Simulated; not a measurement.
# Hf16N15 defect cell: relaxing cell and atoms

Aim: for Hf16N15 defect cell, one run (relaxing cell and atoms).

Program: an electronic-structure code. Level of theory: DFT PBE, scalar-relativistic, plane waves, PAW. These are calculated values, not measurements.

## 1. The system as given

Symmetry: Im-3m, No. 229, cubic system. Conventional cell: a = 9.060 Å, b = 9.060 Å, c = 9.060 Å, α = 90.00°, β = 90.00°, γ = 90.00°. Around Hf (site symmetry -3m) lie 6 N at 2.26 to 2.27 Å. Hf (site symmetry -4m2) is surrounded by 6 N at 2.26 to 2.27 Å. Hf (site symmetry 4mm) has 5 N at 2.26 to 2.27 Å as nearest neighbours. N (site symmetry mm2) has 6 Hf at 2.27 Å as nearest neighbours. N (site symmetry 4/mmm) is surrounded by 6 Hf at 2.26 to 2.27 Å.

Coordinates:

```
CELL_PARAMETERS angstrom
-4.53000 4.53000 4.53000
4.53000 -4.53000 4.53000
4.53000 4.53000 -4.53000
ATOMIC_POSITIONS crystal
Hf 0.00000 0.25000 0.75000
Hf 0.00000 0.50000 0.50000
Hf 0.00000 0.75000 0.25000
Hf 0.25000 0.00000 0.75000
Hf 0.00000 0.00000 0.00000
Hf 0.25000 0.25000 0.50000
Hf 0.25000 0.50000 0.25000
Hf 0.50000 0.75000 0.75000
Hf 0.25000 0.75000 0.00000
Hf 0.50000 0.00000 0.50000
Hf 0.50000 0.25000 0.25000
Hf 0.75000 0.50000 0.75000
Hf 0.50000 0.50000 0.00000
Hf 0.75000 0.75000 0.50000
Hf 0.75000 0.00000 0.25000
Hf 0.75000 0.25000 0.00000
N 0.50000 0.00000 0.00000
N 0.50000 0.25000 0.75000
N 0.75000 0.50000 0.25000
N 0.50000 0.50000 0.50000
N 0.75000 0.75000 0.00000
N 0.75000 0.00000 0.75000
N 0.00000 0.25000 0.25000
N 0.75000 0.25000 0.50000
N 0.00000 0.50000 0.00000
N 0.00000 0.75000 0.75000
N 0.25000 0.00000 0.25000
N 0.00000 0.00000 0.50000
N 0.25000 0.25000 0.00000
N 0.25000 0.50000 0.75000
N 0.25000 0.75000 0.50000
```

## 2. Relaxing cell and atoms: Hf16N15 defect cell, no spin

Contents of input.yaml:

```yaml
crystal:
  lattice:
    - [-4.53, 4.53, 4.53]
    - [4.53, -4.53, 4.53]
    - [4.53, 4.53, -4.53]
  atoms:
    - { symbol: Hf, position: [0.0, 0.25, 0.75] }
    - { symbol: Hf, position: [0.0, 0.5, 0.5] }
    - { symbol: Hf, position: [0.0, 0.75, 0.25] }
    - { symbol: Hf, position: [0.25, 0.0, 0.75] }
    - { symbol: Hf, position: [0.0, 0.0, 0.0] }
    - { symbol: Hf, position: [0.25, 0.25, 0.5] }
    - { symbol: Hf, position: [0.25, 0.5, 0.25] }
    - { symbol: Hf, position: [0.5, 0.75, 0.75] }
    - { symbol: Hf, position: [0.25, 0.75, 0.0] }
    - { symbol: Hf, position: [0.5, 0.0, 0.5] }
    - { symbol: Hf, position: [0.5, 0.25, 0.25] }
    - { symbol: Hf, position: [0.75, 0.5, 0.75] }
    - { symbol: Hf, position: [0.5, 0.5, 0.0] }
    - { symbol: Hf, position: [0.75, 0.75, 0.5] }
    - { symbol: Hf, position: [0.75, 0.0, 0.25] }
    - { symbol: Hf, position: [0.75, 0.25, 0.0] }
    - { symbol: "N", position: [0.5, 0.0, 0.0] }
    - { symbol: "N", position: [0.5, 0.25, 0.75] }
    - { symbol: "N", position: [0.75, 0.5, 0.25] }
    - { symbol: "N", position: [0.5, 0.5, 0.5] }
    - { symbol: "N", position: [0.75, 0.75, 0.0] }
    - { symbol: "N", position: [0.75, 1.0, 0.75] }
    - { symbol: "N", position: [0.0, 0.25, 0.25] }
    - { symbol: "N", position: [0.75, 0.25, 0.5] }
    - { symbol: "N", position: [0.0, 0.5, 0.0] }
    - { symbol: "N", position: [0.0, 0.75, 0.75] }
    - { symbol: "N", position: [0.25, 0.0, 0.25] }
    - { symbol: "N", position: [0.0, 0.0, 0.5] }
    - { symbol: "N", position: [0.25, 0.25, 0.0] }
    - { symbol: "N", position: [0.25, 0.5, 0.75] }
    - { symbol: "N", position: [0.25, 0.75, 0.5] }
scf:
  occupations: { method: gaussian, width: 0.1 }
output:
  forces: true
  stress: false
  eigenvalues: true
  write_density: true
  write_potential: true
  elf: true
  volumetric_format: npy
hamiltonian:
  xc: pbe
kpoints:
  mp_grid: { grid: [6, 6, 6] }
relax:
  f_tol: 0.01
  max_steps: 60
  cell: { stress_tol: 0.05 }
```

On the command line:

```console
> dft run input.yaml --threads 4 --pin off --max-ram 10240MiB --backend cpu --events-out ev --progress --plain --runs-dir out
```

The program printed:

```text
Warning: RAYON_NUM_THREADS=4 ignored (pool sized by the plan → 4); use --threads N
Engine: dft, x86_64-unknown-linux-gnu
Pseudopotentials: kind: paw
Pseudopotential: Hf, paw, valence charge 26, recommended cutoff 420 eV (normal), Hf.paw
Pseudopotential: N, paw, valence charge 5, recommended cutoff 420 eV (normal), N.paw
Functional definition: PBE
  parameter kappa = 0.804
  parameter beta = 0.06672455060314922
  exchange = pbe_x(kappa = kappa, mu = beta*pi^2/3)
  correlation = pbe_c(beta = beta)
Crystal: 31 atoms, lattice volume = 371.839 Å³
Basis set: ecut = 420 eV, 7155 PW (Γ), exchange–correlation on 108×108×108 points (8 copies of the dense FFT grid, shifted against one another)
Bands: 295, of which v1, the nominal top of the filled ones, is band 246 counted from 1 (245 counted from 0)
Symmetry: 48 space group operations
Space group: Im-3m (ITA 229), of the structure as read, at distance tolerance 7.2e-5 Å
k-points: 16 of 216
Non-local potential: Hf, projectors of the file, l = 0: 3, l = 1: 2, l = 2: 2, l = 3: 3
Non-local potential: N, projectors of the file, l = 0: 2, l = 1: 2, l = 2: 1
PAW form: soft (Blöchl's): semilocal exchange-correlation on the pseudo side does not see the compensation charge
PAW one-centre angular grid: Hf, 590 points (default); XC on 64 Gauss nodes
PAW one-centre angular grid: N, 110 points (default); XC on 64 Gauss nodes
Initial density: superposition of atomic densities (neutral atoms: chi_scale 0, normalization atom), corrected by the library's trained network
Initial wavefunctions: pseudopotential atomic-orbital guess
Functional: x = pbe(κ = 0.804, μ = 0.2195149727645171), c = pbe(β = 0.06672455060314922)
SCF iter   1: F=—  HF=-257352.153291 eV  |F-HF|=—  |Δ(HF+E_count)|=         —  Δρ=8.15e-3  dr2=1.08e0  ethr=1.77e-3  ⟨swp⟩=4.6  Hψ=13876  notcnv=0  defer=68
preconditioner: auto → Kerker (q_TF=auto, 2.858 Å⁻¹)  [metal: Δε(μ)=0.010 eV  Ē_g=17.951 eV  σ=0.100 eV  W_gap=0.06  n_scr=140 (ndim 8)  ℏωp=41.3 eV  f_vac=0.000  D(μ)=8.79/eV (n_scr^D=54)]
SCF iter   2: F=—  HF=-257352.047635 eV  |F-HF|=—  |Δ(HF+E_count)|=   1.06e-1  Δρ=3.95e-3  dr2=3.40e-1  ethr=2.21e-4  ⟨swp⟩=1.0  Hψ=5440  notcnv=0  defer=219
SCF iter   3: F=—  HF=-257352.009670 eV  |F-HF|=—  |Δ(HF+E_count)|=   3.80e-2  Δρ=1.52e-3  dr2=2.85e-2  ethr=6.93e-5  ⟨swp⟩=2.1  Hψ=5612  notcnv=0  defer=219
SCF iter   4: F=—  HF=-257352.000089 eV  |F-HF|=—  |Δ(HF+E_count)|=   9.58e-3  Δρ=8.20e-4  dr2=4.62e-3  ethr=5.81e-6  ⟨swp⟩=2.5  Hψ=8444  notcnv=0  defer=398
SCF iter   5: F=—  HF=-257351.998993 eV  |F-HF|=—  |Δ(HF+E_count)|=   1.10e-3  Δρ=4.05e-4  dr2=1.54e-3  ethr=9.41e-7  ⟨swp⟩=2.1  Hψ=6826  notcnv=0  defer=398
SCF iter   6: F=—  HF=-257351.998481 eV  |F-HF|=—  |Δ(HF+E_count)|=   5.12e-4  Δρ=1.16e-4  dr2=1.15e-4  ethr=3.14e-7  ⟨swp⟩=2.0  Hψ=7179  notcnv=0  defer=398
SCF iter   7: F=—  HF=-257351.998470 eV  |F-HF|=—  |Δ(HF+E_count)|=   1.09e-5  Δρ=7.36e-5  dr2=2.45e-5  ethr=2.35e-8  ⟨swp⟩=2.6  Hψ=8460  notcnv=0  defer=411
SCF iter   8: F=—  HF=-257351.998287 eV  |F-HF|=—  |Δ(HF+E_count)|=   1.83e-4  Δρ=4.35e-5  dr2=6.23e-6  ethr=4.99e-9  ⟨swp⟩=2.2  Hψ=8311  notcnv=0  defer=558
SCF iter   9: F=—  HF=-257351.998282 eV  |F-HF|=—  |Δ(HF+E_count)|=   4.32e-6  Δρ=1.32e-5  dr2=5.44e-7  ethr=1.27e-9  ⟨swp⟩=3.1  Hψ=8553  notcnv=0  defer=558
SCF iter  10: F=—  HF=-257351.998282 eV  |F-HF|=—  |Δ(HF+E_count)|=   6.56e-7  Δρ=5.15e-6  dr2=9.20e-8  ethr=2.04e-11  ⟨swp⟩=19.1  Hψ=53475  notcnv=0
SCF iter  11: F=-257351.998282 eV  HF=-257351.998282 eV  |F-HF|=4.41e-8  |Δ(HF+E_count)|=   3.55e-8  Δρ=2.40e-6  dr2=2.17e-8  ethr=1.87e-11  ⟨swp⟩=10.8  Hψ=37108  notcnv=0
SCF 1 converged in 11 iterations: F = -257351.998282 eV  dr2 = 2.17e-8
relax step   1: F+E_penalty+E_count = -257351.99828162 eV  Δ(F+E_penalty+E_count) = +0.000e0 eV  max|allowed force component| = 2.351e-1 eV/Å  Δτ_max = 0.0000 Å  P = +2.623 GPa  Ω = 371.839 Å³  (11 SCF iters, dr2 threshold 1.00e-7 eV, accepted)
[... 15 lines left out ...]
relax step   2: F+E_penalty+E_count = -257352.04749900 eV  Δ(F+E_penalty+E_count) = -4.922e-2 eV  max|allowed force component| = 1.689e-1 eV/Å  Δτ_max = 0.0208 Å  P = -1.651 GPa  Ω = 378.151 Å³  energy of the carried Pulay correction = -1.777e-2 eV  (8 SCF iters, dr2 threshold 3.10e-6 eV, accepted)
[... 26 lines left out ...]
relax step   4: F+E_penalty+E_count = -257352.08145298 eV  Δ(F+E_penalty+E_count) = -3.583e-3 eV  max|allowed force component| = 9.873e-3 eV/Å  Δτ_max = 0.0044 Å  P = +0.006 GPa  Ω = 375.633 Å³  energy of the carried Pulay correction = -1.072e-2 eV  (9 SCF iters, dr2 threshold 3.13e-7 eV, accepted)
[... 10 lines left out ...]
relax step   5: F+E_penalty+E_count = -257352.09247422 eV  Δ(F+E_penalty+E_count) = -1.102e-2 eV  max|allowed force component| = 9.962e-3 eV/Å  Δτ_max = 0.0000 Å  P = +0.043 GPa  Ω = 375.633 Å³  stress off target by 4.26e-2 GPa  SCF on the basis re-selected at this cell (its energy is not comparable with the rows above)  (6 SCF iters)
[... 1 line left out ...]
SCF converged after 6 iterations
Free energy (F): -257352.092474 eV
Harris-Foulkes:  -257352.092474 eV  (|F-HF|=1.16e-10)
Internal energy: -257352.045806 eV  (E = F + TS)
E sigma→0 (E₀):  -257352.069140 eV
Entropy (-TS):   -0.046668 eV (-1.505 meV/atom)
Fermi energy:    23.037607 eV
--- Per-component energies (eV) ---
  E_band       = 2503.142225
  E_kinetic    = 8758.284784
  E_local      = -76914.012957  (includes V_loc(G=0)·N_el)
  E_nonlocal   = -19223.535480
  E_hartree    = 36408.589735
  E_xc         = -5720.036023
  E_vxc        = -5432.636040  (∫ρ·V_xc dr)
  E_paw        = -112744.387178  (= ΣΔE_a)
  E_vpaw       = 22497.859313  (= ΣTr[D̂ρ^β])
  E_aug_tail   = 0.001441  (compensation charges beyond the density's cutoff)
  E_ewald      = -87916.950129
  E_smearing   = -0.046668  (= −TS)
  E_closure    = 0.000000  (closes the sum)
  Σ components = -257352.092474   (vs F -257352.092474, Δ=0.00e0)
--- Forces (eV/Å), atoms counted from 1 ---
  atom   1  Hf     0.00000000     0.00000000     0.00000000
  atom   2  Hf     0.00000000    -0.00000000    -0.00000000
  atom   3  Hf     0.00000000    -0.00000000     0.00000000
  atom   4  Hf    -0.00000000    -0.00000000    -0.00000000
  atom   5  Hf     0.00000000     0.00000000     0.00000000
  atom   6  Hf     0.00000000    -0.00000000    -0.00000000
  atom   7  Hf    -0.00000000    -0.00000000    -0.00996229
  atom   8  Hf     0.00000000     0.00000000     0.00000000
  atom   9  Hf     0.00000000    -0.00996229     0.00000000
  atom  10  Hf     0.00996229     0.00000000     0.00000000
  atom  11  Hf     0.00000000    -0.00000000    -0.00000000
  atom  12  Hf     0.00000000     0.00000000     0.00000000
  atom  13  Hf    -0.00996229    -0.00000000    -0.00000000
  atom  14  Hf    -0.00000000     0.00996229    -0.00000000
  atom  15  Hf     0.00000000     0.00000000     0.00996229
  atom  16  Hf    -0.00000000    -0.00000000     0.00000000
  atom  17  N      0.00000000    -0.00489740     0.00489740
  atom  18  N      0.00000000    -0.00000000    -0.00000000
  atom  19  N     -0.00489740     0.00489740     0.00000000
  atom  20  N      0.00000000     0.00489740    -0.00489740
  atom  21  N     -0.00489740    -0.00000000     0.00489740
  atom  22  N      0.00489740     0.00489740    -0.00000000
  atom  23  N      0.00000000    -0.00000000    -0.00000000
  atom  24  N      0.00489740     0.00000000     0.00489740
  atom  25  N     -0.00000000    -0.00489740    -0.00489740
  atom  26  N      0.00000000     0.00000000    -0.00000000
  atom  27  N      0.00489740    -0.00489740     0.00000000
  atom  28  N      0.00000000     0.00489740     0.00489740
  atom  29  N     -0.00489740     0.00000000    -0.00489740
  atom  30  N     -0.00489740    -0.00489740    -0.00000000
  atom  31  N      0.00489740    -0.00000000    -0.00489740
  max |Σ_I F_I| component: 6.07e-18 eV/Å
--- Stress (GPa, compression-positive) ---
        0.042616       0.000000       0.000000
       -0.000000       0.042616      -0.000000
       -0.000000       0.000000       0.042616
  P = ⅓ Tr σ = 0.0426 GPa (0.426 kbar)
--- Band table (eV; the first three rows and the last of 16) ---
[... 4 lines left out ...]
--- Relaxed structure (4 steps of the walk, 4 accepted, 1 SCFs on fresh bases) ---
  F+E_penalty+E_count = -257352.09247422 eV   max|allowed force component| = 9.962e-3 eV/Å   (the final SCF, on the basis selected at the relaxed cell)
  cell:  # Å, volume = 375.6335 Å³
    - [-4.545357988660245, 4.545357988660245, 4.545357988660245]
    - [4.545357988660245, -4.545357988660245, 4.545357988660245]
    - [4.545357988660245, 4.545357988660245, -4.545357988660245]
  atoms:
    - { symbol: Hf, position: [0.0, 0.25, 0.7499999999999999] }
    - { symbol: Hf, position: [1.2352940795960883e-20, 0.49999999999999994, 0.49999999999999994] }
    - { symbol: Hf, position: [0.0, 0.7499999999999999, 0.25] }
    - { symbol: Hf, position: [0.25, 0.0, 0.7499999999999999] }
    - { symbol: Hf, position: [1.2352940795961053e-20, 9.264705596970715e-21, -3.0882351989902114e-21] }
    - { symbol: Hf, position: [0.24999999999999997, 0.24999999999999997, 0.49999999999999994] }
    - { symbol: Hf, position: [0.25184732470537785, 0.5018473247053779, 0.24999999999999997] }
    - { symbol: Hf, position: [0.4999999999999999, 0.7499999999999998, 0.7499999999999998] }
    - { symbol: Hf, position: [0.25184732470537796, 0.7499999999999999, 0.0018473247053779063] }
    - { symbol: Hf, position: [0.49999999999999994, -0.001847324705377932, 0.49815267529462204] }
    - { symbol: Hf, position: [0.4999999999999999, 0.24999999999999992, 0.24999999999999997] }
    - { symbol: Hf, position: [0.7499999999999998, 0.4999999999999999, 0.7499999999999998] }
    - { symbol: Hf, position: [0.49999999999999994, 0.5018473247053779, 0.0018473247053779316] }
    - { symbol: Hf, position: [0.7481526752946219, 0.7499999999999998, 0.49815267529462204] }
    - { symbol: Hf, position: [0.7481526752946219, -0.0018473247053779063, 0.25] }
    - { symbol: Hf, position: [0.7499999999999999, 0.25, 0.0] }
    - { symbol: N, position: [0.49999999999999994, 0.0022377543936106525, -0.0022377543936106525] }
    - { symbol: N, position: [0.49999999999999994, 0.24999999999999992, 0.7499999999999999] }
    - { symbol: N, position: [0.7522377543936104, 0.4977622456063892, 0.24999999999999994] }
    - { symbol: N, position: [0.49999999999999994, 0.49776224560638926, 0.5022377543936106] }
    - { symbol: N, position: [0.7522377543936106, 0.75, -0.0022377543936106473] }
    - { symbol: N, position: [0.7522377543936105, 1.0022377543936105, 0.7544755087872212] }
    - { symbol: N, position: [1.2352940795961035e-20, 0.24999999999999997, 0.24999999999999997] }
    - { symbol: N, position: [0.7522377543936105, 0.2544755087872213, 0.5022377543936105] }
    - { symbol: N, position: [-0.004475508787221305, 0.49776224560638926, -0.0022377543936106525] }
    - { symbol: N, position: [1.2352940795960999e-20, 0.7499999999999999, 0.7499999999999999] }
    - { symbol: N, position: [0.24776224560638932, 0.0022377543936106478, 0.24999999999999997] }
    - { symbol: N, position: [0.004475508787221305, 0.0022377543936106525, 0.5022377543936106] }
    - { symbol: N, position: [0.24776224560638932, 0.24552449121277867, -0.0022377543936106473] }
    - { symbol: N, position: [0.24776224560638926, 0.49776224560638926, 0.7455244912127785] }
    - { symbol: N, position: [0.24776224560638938, 0.7499999999999998, 0.5022377543936105] }
```

Run time: 3.9 min. Hardware: 4 threads of Intel Xeon Platinum 8375C at 2.90GHz (Ice Lake), shared host; peak memory 3 GiB.

The steps of the relaxation:

| step | E - E(step 1) (eV/cell) | largest force component (eV/Å) | pressure (GPa) | volume (Å³) |
| --- | --- | --- | --- | --- |
| 1 | 0.0000 | 0.2351 | 2.62 | 371.84 |
| 2 | -0.0492 | 0.1689 | -1.65 | 378.15 |
| 3 | -0.0796 | 0.0358 | -0.35 | 376.15 |
| 4 | -0.0832 | 0.0099 | 0.01 | 375.63 |
| 5 | -0.0942 | 0.0100 | 0.04 | 375.63 |

Step 1 is the start. Step 5 repeats the geometry before it on a plane-wave basis chosen anew for that cell, so its energy need not be comparable with the rows above.

|  | before | after | change |
| --- | --- | --- | --- |
| a (Å) | 7.846 | 7.873 | +0.3 % |
| b (Å) | 7.846 | 7.873 | +0.3 % |
| c (Å) | 7.846 | 7.873 | +0.3 % |
| volume (Å³/atom) | 11.99 | 12.12 | +1.0 % |
| shortest distance (Å) | 2.265 | 2.252 | -0.6 % |
| space group (0.01 Å) | Im-3m | Im-3m | same |

Forces and stress were held to the start's 48 operations: a distortion of lower symmetry was not tested.

Density in a lattice plane of the grid's cell (edges 7.87 and 7.87 Å, at 0.000 of the third edge), which holds Hf and N.

Ten even steps from ' ' (0.13 e/Å³) to '@' (35.44 e/Å³):
```
++::                                        ..==
                                                
                                                
          ::++==..                              
        ..**@@**..                              
        ..==++::                                
                                                
                                                
                      ::====..                  
                    ..**@@**..                  
                    ..==++::                    
                                                
                                                
                                  ::++==..      
                                ..**@@**..      
                                ..====::        
                                                
                                                
++==..                                        ::
@@**..                                      ..**
```
Columns run along the first of these edges and rows up along the second, over one cell in 24 and 20 even steps from the bottom left corner. Atoms in the plane (fractional): Hf at (0.25, 0.75), Hf at (0.00, 1.00), Hf at (0.50, 0.50), Hf at (0.75, 0.25), N at (0.50, 1.00), N at (0.75, 0.75), N at (0.25, 0.25), N at (0.00, 0.50).

ELF in the same plane.

Ten even steps from ' ' (0.00) to '@' (0.85):
```
@@@@++....::....--##@@##**@@%%++::::::::..--%%@@
##--..............--%%@@@@%%==::::--++++::..++##
..........--####++..::++++--::::==%%@@@@%%--....
..::....++@@@@@@%%--..::::::::++%%@@**##@@##--..
::....--%%@@%%@@%%--....::::==##@@++  ++@@##==::
::::..--%%@@@@@@++....::....--##@@%%##@@%%==::::
++++::..++####--..............--##@@@@##==::::--
@@@@%%--..............--####++..::====--::::==##
####@@%%--....::....++@@@@@@%%--..::----::==%%@@
  ==@@%%==::::....--%%@@%%@@%%--..====----##@@**
##@@%%++::::::::..--%%@@@@@@++..--==--::--##@@%%
@@##==::::--++++::..++####==..::--::......::##@@
++--::::==##@@@@##::......::--::..==####++..::++
::::::++%%@@##%%@@##--::--==--..++@@@@@@%%--..::
::::==%%@@==  **@@##----====..--%%@@%%@@%%--....
....--%%@@####@@%%==::----::..--%%@@@@@@++....::
......--%%@@@@##==::::--====::..++####--........
####++..::++++--::::==##@@@@##--..............--
@@@@%%--..::::::::==%%@@##%%@@##--....::....++@@
%%@@%%--....::::==##@@++  ++@@##==::::....--%%@@
```
Columns run along the first of these edges and rows up along the second, over one cell in 24 and 20 even steps from the bottom left corner. Atoms in the plane (fractional): Hf at (0.25, 0.75), Hf at (0.00, 1.00), Hf at (0.50, 0.50), Hf at (0.75, 0.25), N at (0.50, 1.00), N at (0.75, 0.75), N at (0.25, 0.25), N at (0.00, 0.50).

Both are smooth fields of the valence electrons: close to the nuclei they are not physical.

The highest ELF values outside the cores: 0.82 in the shell around N, 0.7 Å from N; 0.60 between the atoms, 1.8 Å from Hf.

## 3. Results

```
step  energy (eV)  gap on the mesh (eV)     time
   2  -257352.069                  0.00  3.9 min
```

What this shows: Spin-orbit coupling is left out for Hf. The final runs have no spin polarisation, so no magnetic state was tried and one may lie lower.
